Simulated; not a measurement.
This input for SrO2 (CaC2-type structure) was spoiled on purpose:

```yaml
crystal:
  lattice:
    - [-0.9298495, 0.9298495, 1.74990358]
    - [0.9298495, -0.9298495, 1.74990358]
    - [0.9298495, 0.9298495, -1.74990358]
  atoms:
    - { symbol: Sr, position: [0.0, 0.0, 0.0] }
    - { symbol: O, position: [0.3881921114, 0.3881921114, 0.0] }
    - { symbol: O, position: [0.6118078886, 0.6118078886, 0.0] }
basis:
  ecutwfc: 420
  ecutrho_ratio: 4
kpoints:
  mp_grid: { grid: [12, 12, 12] }
hamiltonian:
  xc: pbesol
scf:
  occupations: { method: gaussian, width: 0.05 }
  max_iter: 75
output:
  forces: true
  stress: true
```

Launched as:
```sh
dft run input.yaml --threads 4 --pin off --max-ram 4096MiB --backend cpu --events-out ev --progress --plain --runs-dir out
```

**Question.** What is wrong with it?

**Answer.** A lattice far too small. Against the sound input: crystal.lattice: changed (the cap on iterations is only a precaution).

What the program printed:

```
SCF iter   1: F=—  HF=-4458.536320 eV  |F-HF|=—  |Δ(HF+E_count)|=         —  Δρ=1.67e0  dr2=9.44e1  ethr=1.77e-3  ⟨swp⟩=8.3  Hψ=17613  notcnv=0
SCF iter   2: F=—  HF=-4408.195925 eV  |F-HF|=—  |Δ(HF+E_count)|=    5.03e1  Δρ=3.40e-1  dr2=2.84e0  ethr=1.77e-3  ⟨swp⟩=6.7  Hψ=11766  notcnv=0  defer=18
SCF iter   3: F=—  HF=-4406.879941 eV  |F-HF|=—  |Δ(HF+E_count)|=    1.32e0  Δρ=1.02e-1  dr2=1.21e-1  ethr=1.77e-3  ⟨swp⟩=4.8  Hψ=8013  notcnv=0  defer=29
SCF iter   4: F=—  HF=-4406.950151 eV  |F-HF|=—  |Δ(HF+E_count)|=   7.02e-2  Δρ=2.14e-2  dr2=9.93e-3  ethr=5.50e-4  ⟨swp⟩=4.5  Hψ=6613  notcnv=0  defer=32
SCF iter   5: F=—  HF=-4406.956784 eV  |F-HF|=—  |Δ(HF+E_count)|=   6.63e-3  Δρ=4.66e-3  dr2=5.71e-4  ethr=4.51e-5  ⟨swp⟩=3.2  Hψ=5369  notcnv=0  defer=30
SCF iter   6: F=—  HF=-4406.956779 eV  |F-HF|=—  |Δ(HF+E_count)|=   5.56e-6  Δρ=5.29e-4  dr2=5.21e-6  ethr=2.59e-6  ⟨swp⟩=3.1  Hψ=4585  notcnv=0  defer=30
SCF iter   7: F=—  HF=-4406.956785 eV  |F-HF|=—  |Δ(HF+E_count)|=   6.27e-6  Δρ=3.61e-5  dr2=1.20e-8  ethr=4.55e-10  ⟨swp⟩=9.9  Hψ=21124  notcnv=0
SCF iter   8: F=-4406.956785 eV  HF=-4406.956785 eV  |F-HF|=2.18e-10  |Δ(HF+E_count)|=   2.93e-9  Δρ=2.76e-6  dr2=1.97e-10  ethr=5.44e-11  ⟨swp⟩=3.2  Hψ=9753  notcnv=0
```

```
SCF 1 converged in 8 iterations: F = -4406.956785 eV  dr2 = 1.97e-10
SCF converged after 8 iterations
Free energy (F): -4406.956785 eV
E sigma→0 (E₀):  -4406.956445 eV
Entropy (-TS):   -0.000680 eV (-0.227 meV/atom)
Fermi energy:    82.536668 eV
--- Forces (eV/Å), atoms counted from 1 ---
  atom   1  Sr     0.00000000     0.00000000     0.00000000
  atom   2  O      0.00000000     0.00000000  -195.96087361
  atom   3  O      0.00000000     0.00000000   195.96087361
--- Stress (GPa, compression-positive) ---
     9004.374401       0.000000       0.000000
        0.000000    9004.374401       0.000000
        0.000000       0.000000   10577.985367
  P = ⅓ Tr σ = 9528.9114 GPa (95289.114 kbar)
```

The run converged all the same; its pressure of 9529 GPa shows the fault against the sound run's. Its energy lies 69249 meV/atom from the sound one. Cost: 1.2 s on 4 threads of Arm Neoverse N1, with other jobs on the host, peak memory 0.26 GiB. The run before the change (PBEsol, 420 eV, 12×12×12 mesh) gave:

```tsv
run	P (GPa)	gap on the mesh (eV)	cell moment (μB)	largest force component (eV/Å)
sound	0.0	2.75	–	0.000
spoiled	9528.9	metal	–	195.961
```

The compound is reported in the structure type of the start.

Of that run: Kohn–Sham gaps of semilocal functionals lie under measured ones, often by a third or more.
